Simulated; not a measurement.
Calculation for Te (triangular monolayer): DFT, PBE, PAW with the program's default frozen-core files, scalar-relativistic. This run: cell and atoms relaxed in the plane.

The start is a guessed cell of a prototype that needn't be stable.

Command: `dft run input.yaml --threads 2 --pin off --max-ram 4096MiB --backend cpu --events-out ev --progress --plain --runs-dir out` It took 13 s on 2 threads of Arm Neoverse V2 (shared host), peak memory 0.45 GiB.

```yaml
crystal:
  lattice:
    - [2.76, 0.0, 0.0]
    - [-1.38, 2.3902301144, 0.0]
    - [0.0, 0.0, 22.0]
  atoms:
    - { symbol: Te, position: [0.0, 0.0, 0.5] }
  periodic: [true, true, false]
kpoints:
  mp_grid: { grid: [15, 15, 1] }
scf:
  occupations: { method: fermi_dirac, width: 0.05 }
hamiltonian:
  xc: pbe
  pseudopotentials: { kind: paw }
output:
  forces: true
  stress: true
  write_density: true
  write_potential: true
  elf: true
  volumetric_format: npy
relax:
  f_tol: 0.01
  max_steps: 60
  cell: {}
```

Output:

```
Warning: crystal.periodic: the lattice vector that does not repeat stood 0.000° off the slab's normal, 22.000 Å along it as the deck builds it. The run solves the slab on a vector along the normal, 23.800 Å long, with every atom where it was (on the deck's vector they left 22.00 Å outside them, and the widest stretch free of ions among them is 0.00 Å). A fractional position that the run reports is one of the run's cell, which starts as this one, and not of the deck's: it goes into a deck with that cell's vectors. The slab on that cell runs as it stands in a deck that lists each atom with its symbol and moment, types crystal.periodic and leaves out crystal.checkpoint, crystal.saddle_side, crystal.structure_sha256, crystal.space_group, crystal.setting, crystal.reduce_to_primitive, crystal.supercell, crystal.defects and each atom's wyckoff. Where those keys changed the vectors of the plane, lay the indices of each lattice_plane and lattice_line anew on these rows. Along the normal they count this vector already. An outside_sphere can name other atoms there (type this run's as sites). In the order of the run's atom list the slab is: crystal.lattice: [[2.76, 0.0, 0.0], [-1.38, 2.3902301144, 0.0], [0.0, -0.0, 23.8]]; position: [0.0, 0.0, 0.4621848739495798];
crystal.periodic: the lattice vector that does not repeat stood 0.000° off the slab's normal, 22.000 Å along it as the deck builds it. The run solves the slab on a vector along the normal, 23.800 Å long, with every atom where it was (on the deck's vector they left 22.00 Å outside them, and the widest stretch free of ions among them is 0.00 Å). A fractional position that the run reports is one of the run's cell, which starts as this one, and not of the deck's: it goes into a deck with that cell's vectors. The slab on that cell runs as it stands in a deck that lists each atom with its symbol and moment, types crystal.periodic and leaves out crystal.checkpoint, crystal.saddle_side, crystal.structure_sha256, crystal.space_group, crystal.setting, crystal.reduce_to_primitive, crystal.supercell, crystal.defects and each atom's wyckoff. Where those keys changed the vectors of the plane, lay the indices of each lattice_plane and lattice_line anew on these rows. Along the normal they count this vector already. An outside_sphere can name other atoms there (type this run's as sites). In the order of the run's atom list the slab is: crystal.lattice: [[2.76, 0.0, 0.0], [-1.38, 2.3902301144, 0.0], [0.0, -0.0, 23.8]]; position: [0.0, 0.0, 0.4621848739495798];
Engine: dft
Pseudopotentials: kind: paw
Pseudopotential: Te, paw, valence charge 16, recommended cutoff 420 eV (normal), Te.paw
Functional definition: PBE
  parameter kappa = 0.804
  parameter beta = 0.06672455060314922
  exchange = pbe_x(kappa = kappa, mu = beta*pi^2/3)
  correlation = pbe_c(beta = beta)
Crystal: 1 atoms, lattice volume = 157.009 Å³
Basis set: ecut = 420 eV, 3061 PW (Γ), exchange–correlation on 40×40×320 points (8 copies of the dense FFT grid, shifted against one another)
Bands: 12, of which v1, the nominal top of the filled ones, is band 8 counted from 1 (7 counted from 0)
Symmetry: 24 space group operations
Space group: P6/mmm (ITA 191), of the structure as read, at distance tolerance 5.4e-5 Å
k-points: 27 of 225
Non-local potential: Te, projectors of the file, l = 0: 2, l = 1: 2, l = 2: 2, l = 3: 2
PAW form: soft (Blöchl's): semilocal exchange-correlation on the pseudo side does not see the compensation charge
PAW one-centre angular grid: Te, 590 points (default); XC on 64 Gauss nodes
Initial density: superposition of atomic densities (neutral atoms: chi_scale 0, normalization atom), corrected by the library's trained network
Initial wavefunctions: pseudopotential atomic-orbital guess
Functional: x = pbe(κ = 0.804, μ = 0.2195149727645171), c = pbe(β = 0.06672455060314922)
SCF iter   1: F=—  HF=-6978.406546 eV  |F-HF|=—  |Δ(HF+E_count)|=         —  Δρ=1.83e-3  dr2=9.42e-3  ethr=1.77e-3  ⟨swp⟩=14.4  Hψ=3754  notcnv=0
preconditioner: auto → LDOS  [insulator: Δε(μ)=0.286 eV  Ē_g=11.889 eV  σ=0.050 eV  W_gap=0.58  n_scr=14 (ndim 8)  ℏωp=7.3 eV  f_vac=0.803  D(μ)=0.78/eV (n_scr^D=6)  ε∞_Penn≈1.4  β→1.0]
SCF iter   2: F=—  HF=-6978.415637 eV  |F-HF|=—  |Δ(HF+E_count)|=   9.09e-3  Δρ=7.87e-4  dr2=7.69e-4  ethr=5.89e-5  ⟨swp⟩=4.8  Hψ=1045  notcnv=0  defer=6
SCF iter   3: F=—  HF=-6978.415720 eV  |F-HF|=—  |Δ(HF+E_count)|=   8.28e-5  Δρ=7.15e-5  dr2=7.10e-6  ethr=4.81e-6  ⟨swp⟩=3.4  Hψ=696  notcnv=0  defer=6
SCF iter   4: F=—  HF=-6978.415729 eV  |F-HF|=—  |Δ(HF+E_count)|=   8.81e-6  Δρ=7.52e-6  dr2=4.90e-8  ethr=4.44e-8  ⟨swp⟩=3.9  Hψ=812  notcnv=0  defer=6
iter 5 did not close the SCF: its close was put off for the readings that it lacked (scf_convergence_deferred on its scf_iter line)
SCF iter   5: F=-6978.415729 eV  HF=-6978.415729 eV  |F-HF|=2.42e-8  |Δ(HF+E_count)|=   4.28e-7  Δρ=1.45e-6  dr2=4.36e-9  ethr=3.06e-10  ⟨swp⟩=4.0  Hψ=712  notcnv=0  defer=6
SCF iter   6: F=-6978.415729 eV  HF=-6978.415729 eV  |F-HF|=1.48e-9  |Δ(HF+E_count)|=   2.39e-8  Δρ=1.08e-7  dr2=2.63e-11  ethr=2.73e-11  ⟨swp⟩=10.2  Hψ=2453  notcnv=0
SCF 1 converged in 6 iterations: F = -6978.415729 eV  dr2 = 2.63e-11
  greatest PAW one-centre occupation: 0.998 electrons in one spin orbital (limit 2), on the Te atom at site 0 (counted from 0), in its partial waves of l = 2
relax step   1: F+E_penalty+E_count = -6978.41572944 eV  Δ(F+E_penalty+E_count) = +0.000e0 eV  max|allowed force component| = 0.000e0 eV/Å  Δτ_max = 0.0000 Å  P = +22.233 N/m  Ω = 157.009 Å³  fix = [c, alpha, beta]  reactions: c +0.000 N/m  (6 SCF iters, dr2 threshold 1.00e-7 eV, accepted)
Crystal: 1 atoms, lattice volume = 172.691 Å³
Basis set: ecut = 420 eV, 3355 PW (Γ), exchange–correlation on 40×40×320 points (8 copies of the dense FFT grid, shifted against one another)
Initial density: handed on by an earlier stage of this run
Initial wavefunctions: those handed on with the density
iter 1 solved again at ethr=7.33e-5 eV; its pass at ethr=3.10e-3 eV (dr2=1.17e-2 eV) is discarded
SCF iter   1: F=—  HF=-6979.075942 eV  |F-HF|=—  |Δ(HF+E_count)|=         —  Δρ=1.41e-3  dr2=1.19e-2  ethr=7.33e-5  ⟨swp⟩=3.0  Hψ=3539  notcnv=0
preconditioner: auto → LDOS  [insulator: Δε(μ)=0.261 eV  Ē_g=11.366 eV  σ=0.050 eV  W_gap=0.65  n_scr=12 (ndim 8)  ℏωp=6.9 eV  f_vac=0.799  D(μ)=1.00/eV (n_scr^D=6)  ε∞_Penn≈1.4  β→1.0]
SCF iter   2: F=—  HF=-6979.071127 eV  |F-HF|=—  |Δ(HF+E_count)|=   4.82e-3  Δρ=5.52e-4  dr2=3.17e-4  ethr=7.33e-5  ⟨swp⟩=3.1  Hψ=633  notcnv=0
SCF iter   3: F=—  HF=-6979.071552 eV  |F-HF|=—  |Δ(HF+E_count)|=   4.25e-4  Δρ=1.13e-4  dr2=4.23e-5  ethr=1.98e-6  ⟨swp⟩=3.4  Hψ=738  notcnv=0
SCF iter   4: F=—  HF=-6979.071547 eV  |F-HF|=—  |Δ(HF+E_count)|=   5.05e-6  Δρ=3.57e-5  dr2=4.39e-6  ethr=2.65e-7  ⟨swp⟩=3.1  Hψ=608  notcnv=0
SCF iter   5: F=—  HF=-6979.071548 eV  |F-HF|=—  |Δ(HF+E_count)|=   1.72e-6  Δρ=8.59e-6  dr2=1.52e-7  ethr=2.74e-8  ⟨swp⟩=3.6  Hψ=680  notcnv=0
SCF iter   6: F=-6979.071549 eV  HF=-6979.071549 eV  |F-HF|=1.54e-8  |Δ(HF+E_count)|=   2.57e-7  Δρ=1.25e-6  dr2=2.83e-9  ethr=6.25e-10  ⟨swp⟩=14.5  Hψ=2420  notcnv=0
SCF 2 converged in 6 iterations: F = -6979.071549 eV  dr2 = 2.83e-9
relax step   2: F+E_penalty+E_count = -6979.07154867 eV  Δ(F+E_penalty+E_count) = -6.558e-1 eV  max|allowed force component| = 0.000e0 eV/Å  Δτ_max = 0.0000 Å  P = +10.861 N/m  Ω = 172.691 Å³  energy of the carried Pulay correction = -7.526e-4 eV  fix = [c, alpha, beta]  reactions: c +0.000 N/m  (6 SCF iters, dr2 threshold 1.00e-7 eV, accepted)
[... lines left out ...]
relax step   9: F+E_penalty+E_count = -6979.48242019 eV  Δ(F+E_penalty+E_count) = -3.430e-5 eV  max|allowed force component| = 0.000e0 eV/Å  Δτ_max = 0.0000 Å  P = +0.026 N/m  Ω = 207.345 Å³  fix = [c, alpha, beta]  reactions: c +0.000 N/m  stress off target by 2.63e-2 N/m on what of the cell is left free  SCF on the basis re-selected at this cell (its energy is not comparable with the rows above)  (7 SCF iters)
basis re-selected at this cell: Δ(F+E_penalty+E_count) = -3.430e-5 eV, ΔP = -0.000 N/m vs the last step (what re-selecting the basis moved, of the pressure what is left beyond the Pulay correction that the steps carried, after the strain that the cell walked since its last selection, with what the two solves' SCF thresholds leave and, on support functions, any second-order correction that the steps lacked; it is no measure of the basis error at this ecutwfc). This SCF's stress stands 2.63e-2 N/m from its target on what of the cell is left free (relax.cell.stress_2d_tol is 5.00e-2 N/m) and its largest allowed force component is 0.00e0 eV/Å (relax.f_tol is 1.00e-2 eV/Å): within both
SCF converged after 7 iterations
an eigenvalue changed by more than its tolerance at an iteration that met the thresholds in force, so the SCF went on 1 time: the last check found none over its tolerance
Free energy (F): -6979.482420 eV
Harris-Foulkes:  -6979.482420 eV  (|F-HF|=1.64e-11)
Internal energy: -6979.465913 eV  (E = F + TS)
E sigma→0 (E₀):  -6979.474167 eV
Entropy (-TS):   -0.016507 eV (-16.507 meV/atom)
Fermi energy:    -5.410954 eV
--- Per-component energies (eV) ---
  E_band       = -484.827957
  E_kinetic    = 179.666414
  E_local      = -15176.329282  (includes V_loc(G=0)·N_el)
  E_nonlocal   = -310.511972
  E_hartree    = 7652.467562
  E_xc         = -123.647833
  E_vxc        = -103.197898  (∫ρ·V_xc dr)
  E_paw        = -4661.969401  (= ΣΔE_a)
  E_vpaw       = -379.390176  (= ΣTr[D̂ρ^β])
  E_aug_tail   = -0.000170  (compensation charges beyond the density's cutoff)
  E_ewald      = 5460.858769
  E_smearing   = -0.016507  (= −TS)
  E_closure    = -0.000000  (closes the sum)
  Σ components = -6979.482420   (vs F -6979.482420, Δ=0.00e0)
--- Forces (eV/Å), atoms counted from 1 ---
  atom   1  Te     0.00000000    -0.00000000     0.00000000
  max |Σ_I F_I| component: 6.57e-31 eV/Å
--- 2D stress c σ (N/m, compression-positive) ---
        0.026331      -0.000000      -0.000000
       -0.000000       0.026331      -0.000000
       -0.000000      -0.000000       0.000000
  P = ½ c Tr σ = 0.0263 N/m
--- Band table (eV; the first three rows and the last of 27) ---
  k-point 0: bands = ["-42.3845", "-42.3845", "-42.1441", "-42.1441", "-42.1215", "-18.3958", "-8.5109", "-1.4402", "-0.7894", "-0.7894", "-0.2545", "0.4795"]
  k-point 1: bands = ["-42.3846", "-42.3817", "-42.1453", "-42.1444", "-42.1199", "-18.3122", "-8.4292", "-1.4915", "-1.3496", "-0.9962", "-0.1678", "0.5682"]
  k-point 2: bands = ["-42.3851", "-42.3737", "-42.1484", "-42.1452", "-42.1152", "-18.0629", "-8.1869", "-3.0588", "-1.5075", "-1.0929", "0.0908", "0.8328"]
  k-point 26: bands = ["-42.3495", "-42.3495", "-42.1622", "-42.1622", "-42.0792", "-14.4328", "-9.0719", "-9.0719", "-4.9965", "1.2702", "1.2702", "4.6308"]
  the weakly bound empty levels are not read free of the cell's end (no_gap_told)
--- Relaxed structure (7 steps of the walk, 7 accepted, 2 SCFs on fresh bases) ---
  F+E_penalty+E_count = -6979.48242019 eV   max|allowed force component| = 0.000e0 eV/Å   (the final SCF, on the basis selected at the relaxed cell)
  cell:  # Å, volume = 207.3448 Å³
    - [3.1717046360439056, -4.204003139334533e-33, 1.0628300882790568e-97]
    - [-1.5858523180219528, 2.7467767881148992, 4.3599390336713274e-98]
    - [9.164984094666643e-97, 9.632684657318515e-97, 23.8]
  atoms:
    - { symbol: Te, position: [0.0, 0.0, 0.4621848739495798] }
```

Next run, as changes to the input before:

```diff
   lattice:
-    - [2.76, 0.0, 0.0]
-    - [-1.38, 2.3902301144, 0.0]
-    - [0.0, 0.0, 22.0]
+    - [3.171704636, 0.0, 0.0]
+    - [-1.585852318, 2.7467767881, 0.0]
+    - [0.0, 0.0, 16.0]
   atoms:
-  periodic: [true, true, false]
 kpoints:
   mp_grid: { grid: [15, 15, 1] }
+  band_path:
+    path:
+      - [0.0, 0.0, 0.0]
+      - [0.5, 0.0, 0.0]
+      - [0.3333333333, 0.3333333333, 0.0]
+      - [0.0, 0.0, 0.0]
+      - [0.0, 0.0, 0.5]
+      - [0.5, 0.0, 0.5]
+      - [0.3333333333, 0.3333333333, 0.5]
+      - [0.0, 0.0, 0.5]
+      - [0.5, 0.0, 0.5]
+    npoints: 8
 scf:
   stress: true
-  write_density: true
-  write_potential: true
-  elf: true
-  volumetric_format: npy
-relax:
-  f_tol: 0.01
-  max_steps: 60
-  cell: {}
+  eigenvalues: true
+  efg: { contact_densities: true }
+  populations: true
+efield:
+  axis: 3
+  amplitude: 0
+  dipole_correction: true
```

Results part of the output:

```
SCF 1 converged in 6 iterations: F = -6979.482420 eV  dr2 = 6.86e-9
  greatest PAW one-centre occupation: 0.998 electrons in one spin orbital (limit 2), on the Te atom at site 0 (counted from 0), in its partial waves of l = 2
NSCF: frozen V_eff on 65 k-points
efield: sawtooth ramp at fractional position 0.9500 (kept from the solve that this one continues, or follows in the run), width 0.1000; the density the first Hamiltonian is built on has a dipole p = -0.000 e·Å; the dipole correction subtracts the counter field D = -8.58e-8 V/Å, which shifts the + side's vacuum level by +0.00 eV against the − side's; the planar-averaged density in the ramp window peaks in size at 5.1e-6 e/Å³
SCF converged after 6 iterations
Free energy (F): -6979.482420 eV
Harris-Foulkes:  -6979.482420 eV  (|F-HF|=2.43e-8)
Internal energy: -6979.465913 eV  (E = F + TS)
E sigma→0 (E₀):  -6979.474166 eV
Entropy (-TS):   -0.016507 eV (-16.507 meV/atom)
Fermi energy:    -2.105579 eV
Dipole field:    D = -0.000000 V/Å  (p = -0.000000 e·Å, saw-weighted, corrected)
Work function:   Φ+ = 5.4109 eV   Φ− = 5.4109 eV
Levels:          The Fermi level and band energies are counted from a zero that moves with the ramp; work functions are not
--- Per-component energies (eV) ---
  E_band       = -431.940663
  E_kinetic    = 179.666475
  E_local      = -6500.092480  (includes V_loc(G=0)·N_el)
  E_nonlocal   = -310.512006
  E_hartree    = 3340.791035
  E_xc         = -123.647821
  E_vxc        = -103.197893  (∫ρ·V_xc dr)
  E_paw        = -4661.969323  (= ΣΔE_a)
  E_vpaw       = -379.389756  (= ΣTr[D̂ρ^β])
  E_aug_tail   = -0.000162  (compensation charges beyond the density's cutoff)
  E_efield     = 0.000000  (sawtooth field / dipole correction)
  E_vefield    = 0.000000  (∫n·V_field dr)
  E_ewald      = 1096.298369
  E_smearing   = -0.016507  (= −TS)
  E_closure    = -0.000000  (closes the sum)
  Σ components = -6979.482420   (vs F -6979.482420, Δ=0.00e0)
--- Forces (eV/Å), atoms counted from 1 ---
  atom   1  Te    -0.00000000     0.00000000    -0.00000032
  max |Σ_I F_I| component: 3.21e-7 eV/Å
--- Stress (GPa, compression-positive) ---
        0.016464       0.000000      -0.000000
        0.000000       0.016464      -0.000000
       -0.000000      -0.000000      -0.000045
  P = ⅓ Tr σ = 0.0110 GPa (0.110 kbar)
--- PAW observables at the nuclei: V_zz in 10²¹ V/m², potentials from the cell's mean, atoms counted from 1 ---
  atom   1  Te V_zz =   -71.631567   η = 0.0000   by run symmetry: allowed
            electrostatic potential = -8635.153356 V   contact ρ = 1468784.906139 e/Å³
--- Band table (eV; the first three rows and the last of 27) ---
  k-point 0: bands = ["-39.0790", "-39.0790", "-38.8386", "-38.8386", "-38.8160", "-15.0904", "-5.2056", "1.8602", "2.5160", "2.5160", "3.1427", "3.6009"]
  k-point 1: bands = ["-39.0791", "-39.0762", "-38.8397", "-38.8389", "-38.8143", "-15.0069", "-5.1238", "1.8138", "1.9509", "2.3092", "3.2288", "3.6895"]
  k-point 2: bands = ["-39.0796", "-39.0682", "-38.8429", "-38.8397", "-38.8097", "-14.7575", "-4.8815", "0.2465", "1.7978", "2.2075", "3.4855", "3.9540"]
  k-point 26: bands = ["-39.0440", "-39.0440", "-38.8567", "-38.8567", "-38.7737", "-11.1274", "-5.7666", "-5.7666", "-1.6911", "4.5755", "4.5755", "7.9346"]
--- Löwdin populations: 1 site ---
  site symbol       q [e]
     0     Te     15.9381
  spilling = 0.003870 (of n_electrons = 16.000000)
```

Next run (both vectors of the relaxed plane scaled by 1.06), as changes to the input before:

```diff
   lattice:
-    - [3.171704636, 0.0, 0.0]
-    - [-1.585852318, 2.7467767881, 0.0]
+    - [3.3620069142, 0.0, 0.0]
+    - [-1.6810034571, 2.9115833954, 0.0]
 kpoints:
-  mp_grid: { grid: [15, 15, 1] }
+  mp_grid: { grid: [12, 12, 1] }
   band_path:
   eigenvalues: true
-  efg: { contact_densities: true }
-  populations: true
 efield:
```

Results part of the output:

```
SCF 1 converged in 6 iterations: F = -6979.380595 eV  dr2 = 1.89e-8
  greatest PAW one-centre occupation: 0.998 electrons in one spin orbital (limit 2), on the Te atom at site 0 (counted from 0), in its partial waves of l = 2
NSCF: frozen V_eff on 65 k-points
efield: sawtooth ramp at fractional position 0.9500 (kept from the solve that this one continues, or follows in the run), width 0.1000; the density the first Hamiltonian is built on has a dipole p = -0.000 e·Å; the dipole correction subtracts the counter field D = -2.83e-10 V/Å, which shifts the + side's vacuum level by +0.00 eV against the − side's; the planar-averaged density in the ramp window peaks in size at 4.5e-6 e/Å³
SCF converged after 6 iterations
Free energy (F): -6979.380595 eV
Harris-Foulkes:  -6979.380595 eV  (|F-HF|=6.89e-9)
Internal energy: -6979.361086 eV  (E = F + TS)
E sigma→0 (E₀):  -6979.370840 eV
Entropy (-TS):   -0.019509 eV (-19.509 meV/atom)
Fermi energy:    -2.693260 eV
Dipole field:    D = -0.000000 V/Å  (p = -0.000000 e·Å, saw-weighted, corrected)
Work function:   Φ+ = 5.6587 eV   Φ− = 5.6587 eV
Levels:          The Fermi level and band energies are counted from a zero that moves with the ramp; work functions are not
--- Per-component energies (eV) ---
  E_band       = -436.940282
  E_kinetic    = 178.014155
  E_local      = -5991.107467  (includes V_loc(G=0)·N_el)
  E_nonlocal   = -310.648130
  E_hartree    = 3084.026034
  E_xc         = -122.699833
  E_vxc        = -101.905274  (∫ρ·V_xc dr)
  E_paw        = -4661.896733  (= ΣΔE_a)
  E_vpaw       = -379.349846  (= ΣTr[D̂ρ^β])
  E_aug_tail   = -0.000192  (compensation charges beyond the density's cutoff)
  E_efield     = 0.000000  (sawtooth field / dipole correction)
  E_vefield    = 0.000000  (∫n·V_field dr)
  E_ewald      = 844.951080
  E_smearing   = -0.019509  (= −TS)
  E_closure    = -0.000000  (closes the sum)
  Σ components = -6979.380595   (vs F -6979.380595, Δ=0.00e0)
--- Forces (eV/Å), atoms counted from 1 ---
  atom   1  Te     0.00000000    -0.00000000    -0.00000006
  max |Σ_I F_I| component: 5.80e-8 eV/Å
--- Stress (GPa, compression-positive) ---
       -1.672856       0.000000      -0.000000
        0.000000      -1.672856       0.000000
       -0.000000       0.000000      -0.000044
  P = ⅓ Tr σ = -1.1153 GPa (-11.153 kbar)
--- Band table (eV; the first three rows and the last of 19) ---
  k-point 0: bands = ["-39.4628", "-39.4628", "-39.2586", "-39.2586", "-39.2179", "-14.6621", "-5.0531", "0.8156", "0.8156", "1.6658", "2.8289", "3.2913"]
  k-point 1: bands = ["-39.4628", "-39.4605", "-39.2594", "-39.2588", "-39.2167", "-14.5567", "-4.9485", "-0.0009", "0.6012", "1.7880", "2.9456", "3.4138"]
  k-point 2: bands = ["-39.4630", "-39.4544", "-39.2617", "-39.2594", "-39.2132", "-14.2461", "-4.6421", "-1.7173", "0.0912", "2.1507", "3.2891", "3.7813"]
  k-point 18: bands = ["-39.4443", "-39.4443", "-39.2673", "-39.2673", "-39.1969", "-11.8301", "-5.5982", "-5.5982", "-2.3630", "4.1805", "4.1805", "6.9723"]
```

Spin–orbit coupling is left out, which matters for the heavy atoms.
